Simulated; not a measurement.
# Structure relaxation of Fe2As

All numbers below come from DFT PBE, scalar-relativistic, plane waves, PAW. Cutoff 420 eV, Γ-centred k mesh, Gaussian smearing, collinear spin, first started from parallel moments.

A relaxed cell is given with its space group left out.

```yaml
crystal:
  lattice:
    - [5.33504, 0.00000, 0.00000]
    - [0.00000, 5.33504, 0.00000]
    - [0.00000, 0.00000, 5.33504]
  atoms:
    - { symbol: Fe, position: [0.25000, 0.25000, 0.25000] }
    - { symbol: Fe, position: [0.25000, 0.75000, 0.75000] }
    - { symbol: Fe, position: [0.75000, 0.75000, 0.25000] }
    - { symbol: Fe, position: [0.75000, 0.25000, 0.75000] }
    - { symbol: As, position: [0.00000, 0.00000, 0.00000] }
    - { symbol: As, position: [0.50000, 0.50000, 0.50000] }
```

Formation energies are uncorrected and refer to the elements' standard structures at the same level.

(1) What space group does it have?

(2) What is its formation energy per atom?

(3) Is it a metal?

(4) What net moment does it keep?

Results:

(1) Pn-3m (No. 224). Conventional cell: a = 5.335 Å. Around Fe lie 2 As at 2.31 Å; around As lie 4 Fe at 2.31 Å.

(2) 1.25 eV/atom.

(3) Yes, bands cross the Fermi level on the 8×8×8 mesh.

(4) 2.33 μB per atom, with site moments up to 3.13 μB.

The final run used a 8×8×8 mesh on its 6-atom cell and 0.10 eV smearing. For metals, differences of a few meV/atom aren't resolved. The cell came from a trial start, so Fe2As may not exist in this structure.

Cost: 3 runs of about 11 core-minutes in all, on Arm Neoverse N1 (shared hosts).